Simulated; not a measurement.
# PtRh: convergence with ecutfock ratio

The system is PtRh.

```
CELL_PARAMETERS angstrom
0.00000 2.58333 2.58333
2.58333 0.00000 2.58333
2.58333 2.58333 0.00000
ATOMIC_POSITIONS crystal
Rh 0.50000 0.50000 0.50000
Pt 0.00000 0.00000 0.00000
```

The cell was built by a generator and needn't be a form met in nature.

```yaml
Program: an electronic-structure code
Task: convergence study
Functional: HSE06
Potentials_or_basis: built-in PAW
Cutoff: 420 eV
Density_cutoff: 1680 eV
k_mesh: 5 × 5 × 5
Occupations: cold, width 0.1 eV
Spin: no spin polarisation
```

These are the settings of the first run; the series varies ecutfock ratio, with any setting tied to it.

Hardware: 2 threads of Arm Neoverse V1 (shared host).

Task: The values tried are 1, 2, 3, 4, loosest first. From which on does the energy stay within 1 meV/atom of the tightest run that finished?

Result: From 2 on.

| ecutfock ratio | energy less the tightest run, at zero smearing (meV/atom) | SCF cycles | CPU time (s) | peak memory (GiB) |
| --- | --- | --- | --- | --- |
| 1 | 164.94 | 19 | 18 | 0.63 |
| 2 | 0.96 | 17 | 21 | 0.78 |
| 3 | 0.00 | 18 | 22 | 0.82 |
| 4 | 0.00 | 18 | 21 | 0.82 |

The tightest run that finished is the yardstick and may itself not be fully converged.

Caveat, for the tightest run too: the k mesh is coarse (spacing up to 0.42 Å⁻¹), so the values aren't converged, least of all with exact exchange. The run has no spin-orbit coupling, so splittings on Pt are missing.
